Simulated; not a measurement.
## Calculated ¹⁷O NMR of the central transition for PbSO4

Cell: an entry of the Crystallography Open Database (COD), its atoms then relaxed with PBE in this cell.

Space group Pnma (No. 62); a = 8.5160, b = 5.3990, c = 6.9890 Å.

```
site  Wyckoff  site symmetry       x       y       z
  Pb       4c            .m.  0.1885  0.2500  0.1673
   S       4c            .m.  0.4363  0.7500  0.1842
  O9       4c            .m.  0.3053  0.7500  0.0418
 O13       4c            .m.  0.5931  0.7500  0.0943
 O17       8d              1  0.4193  0.9760  0.3096
```

One atom of each set is listed.

All values are calculated (DFT, PBE, plane waves and PAW, scalar-relativistic, 420 eV cutoff, Γ-centred 3×4×3 k-points, fixed occupations), not measured.

¹⁷O has I = 5/2 and Q = -25.58 mb (Pyykkö 2018); at 18.8 T its Larmor frequency is ν₀ = 108.6 MHz. Only the quadrupole interaction is simulated: positions count from each site's isotropic chemical shift, and J coupling is left out, as are shift anisotropy and dipolar coupling, which fast spinning averages.

Question: Simulate the second-order pattern (fast magic-angle spinning, Gaussian broadening 0.4 kHz) of site O13 (1 S at 1.48 Å; also 3 Pb at 2.61–3.27 Å).

Answer: The calculation gives C_Q = -8.44 MHz and η = 0.04, so ν_Q = 1.27 MHz and the centre of gravity lies at -36.3 ppm (-3.94 kHz).

| offset (kHz) | height |
| --- | --- |
| -10.206 | 0 |
| -9.798 | 3 |
| -9.391 | 5 |
| -8.983 | 6 |
| -8.575 | 6 |
| -8.168 | 6 |
| -7.760 | 6 |
| -7.353 | 7 |
| -6.945 | 7 |
| -6.537 | 15 |
| -6.130 | 71 |
| -5.722 | 65 |
| -5.315 | 48 |
| -4.907 | 42 |
| -4.499 | 40 |
| -4.092 | 39 |
| -3.684 | 40 |
| -3.277 | 41 |
| -2.869 | 44 |
| -2.461 | 50 |
| -2.054 | 65 |
| -1.646 | 100 |
| -1.238 | 47 |
| -0.831 | 1 |

At O13 V_zz points along its bond to S (within 1°).

Run time: the run behind this (24 atoms in its input) needed 2.3 min of wall time on 4 threads of Intel Xeon 6975P-C (Granite Rapids). The command was `dft run input.yaml --threads 4 --pin off --max-ram 8192MiB --backend cpu --events-out ev --progress --plain --runs-dir out`. The host was shared, so the time is rough. The program was a development build.
